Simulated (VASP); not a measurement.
Crystal: AgAu.

```
CELL_PARAMETERS angstrom
0.00000 2.83371 2.83371
2.83371 0.00000 2.83371
2.83371 2.83371 0.00000
ATOMIC_POSITIONS crystal
Ag 0.50000 0.50000 0.50000
Ag 0.75000 0.75000 0.75000
Au 0.00000 0.00000 0.00000
Au 0.25000 0.25000 0.25000
```

The cell was built by a generator and needn't be a form met in nature.

```yaml
Program: VASP 6.6.1
Task: relaxation of cell and atoms
Functional: PBE
Potentials_or_basis: VASP PAW PBE potentials, release 64 (Ag, Au)
Cutoff: 600 eV
k_mesh: 8 × 8 × 8
Occupations: methfessel-paxton, width 0.2 eV
Spin: no spin polarisation
```

At the start: pressure 186.7 GPa; volume 11.38 Å³/atom.

Problem. Where does the relaxation end?

Solution. Over 11 steps the energy falls by 2341.6 meV/atom and the volume is 17.96 Å³/atom (+57.9 %); space group Fd-3m (No. 227, to 0.05 Å).

The path:
```csv
step,energy change (eV),largest force (eV/Å),pressure (GPa),volume (Å³)
1,0.0000,0.0000,186.71,45.51
2,-1.2413,0.0000,-9.07,200.59
3,-3.1876,0.0000,-8.07,161.99
4,-4.3714,0.0000,-9.95,140.64
5,-8.8384,0.0000,-11.37,84.33
6,-8.8426,0.0000,21.76,62.94
7,-9.3221,0.0000,-4.26,75.02
8,-9.3657,0.0000,0.65,71.45
9,-9.3663,0.0000,-0.34,72.05
10,-9.3664,0.0000,0.24,71.71
11,-9.3665,0.0000,-0.02,71.86
```

Final structure:
```yaml
crystal:
  lattice:
    - [0.00000, 3.29973, 3.29973]
    - [3.29973, 0.00000, 3.29973]
    - [3.29973, 3.29973, 0.00000]
  atoms:
    - { symbol: Ag, position: [0.50000, 0.50000, 0.50000] }
    - { symbol: Ag, position: [0.75000, 0.75000, 0.75000] }
    - { symbol: Au, position: [0.00000, 0.00000, 0.00000] }
    - { symbol: Au, position: [0.25000, 0.25000, 0.25000] }
```

Caveat: the volume moved by over 15 % at a fixed basis, so the end points are rough.

Time and hardware: the PBE cell relaxation behind this (4 atoms in its input) needed 2.4 min of wall time on one MPI rank of Intel Xeon 6975P-C (Granite Rapids). Command: `mpirun -np 1 vasp_std > vasp.out`. The host was shared, so the time is rough.
